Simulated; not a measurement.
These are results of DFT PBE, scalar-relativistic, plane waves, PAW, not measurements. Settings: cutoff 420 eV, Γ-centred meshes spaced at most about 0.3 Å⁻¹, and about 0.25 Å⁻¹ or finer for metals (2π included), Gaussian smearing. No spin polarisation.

Each guess is relaxed in cell and atoms at zero pressure, on a coarse mesh first where it starts far from rest and then on a converged one. The steps can't lower the symmetry of the start, but it can rise. Energies are static (0 K, no zero-point motion).

Two unrelaxed guesses for Sc2B2Sb:

Guess 1.

```cif
data_structure
_symmetry_space_group_name_H-M 'R-3m:H'
_symmetry_Int_Tables_number 166
_cell_length_a 3.1886
_cell_length_b 3.1886
_cell_length_c 24.4093
_cell_angle_alpha 90.000
_cell_angle_beta 90.000
_cell_angle_gamma 120.000
_cell_volume 214.92
loop_
_atom_site_label
_atom_site_type_symbol
_atom_site_symmetry_multiplicity
_atom_site_Wyckoff_symbol
_atom_site_fract_x
_atom_site_fract_y
_atom_site_fract_z
_atom_site_occupancy
Sc1 Sc 6 c 0.33333 0.66667 0.78642 1
B1 B 6 c 0.00000 0.00000 0.72379 1
Sb1 Sb 3 b 0.66667 0.33333 0.83333 1
```

Guess 2.

```cif
data_structure
_symmetry_space_group_name_H-M 'P6/mmm'
_symmetry_Int_Tables_number 191
_cell_length_a 4.1160
_cell_length_b 4.1160
_cell_length_c 6.0244
_cell_angle_alpha 90.000
_cell_angle_beta 90.000
_cell_angle_gamma 120.000
_cell_volume 88.39
loop_
_atom_site_label
_atom_site_type_symbol
_atom_site_symmetry_multiplicity
_atom_site_Wyckoff_symbol
_atom_site_fract_x
_atom_site_fract_y
_atom_site_fract_z
_atom_site_occupancy
Sc1 Sc 2 d 0.33333 0.66667 0.50000 1
B1 B 2 e 0.00000 0.00000 0.66004 1
Sb1 Sb 1 a 0.00000 0.00000 0.00000 1
```

Question: Where do they end, and which end is lower?

Answer: Guess 1 ends lower, by 1.35 eV/atom. Guess 1: R-3m at 14.3 Å³/atom → R-3m at 15.1 Å³/atom; Guess 2: P6/mmm at 17.7 Å³/atom → P6/mmm at 19.8 Å³/atom. Counting B or Sb atoms around Sc (for each partner element, those within 1.25 times its shortest distance or 1.15 times the sum of covalent radii, where it is the nearest in units of that sum or under 1.3; a plus sign parts groups by distance over the sum of covalent radii), the end of guess 1 has Sc 9 and the end of guess 2 has Sc 6+6. The end of guess 1 holds B–B nets (shortest 1.88 Å); the end of guess 2 holds B–B pairs (shortest 1.61 Å). End of guess 1. Conventional cell: a = 3.249 Å, c = 24.703 Å. Sc is surrounded by 6 B at 2.48–2.53 Å and 3 Sb at 3.09 Å; around B lie 3 B at 1.88 Å and 6 Sc at 2.48–2.53 Å; around Sb lie 6 Sc at 3.09 Å and 6 Sb at 3.25 Å. End of guess 2. Conventional cell: a = 4.360 Å, c = 6.028 Å. Sc has 3 Sc at 2.52 Å and 6 B at 2.64 Å; B has 1 B at 1.61 Å, 1 Sb at 2.21 Å and 6 Sc at 2.64 Å; Sb has 2 B at 2.21 Å.

Ends held by symmetry can be saddle points. These runs have no spin–orbit coupling, which can matter for Sb.
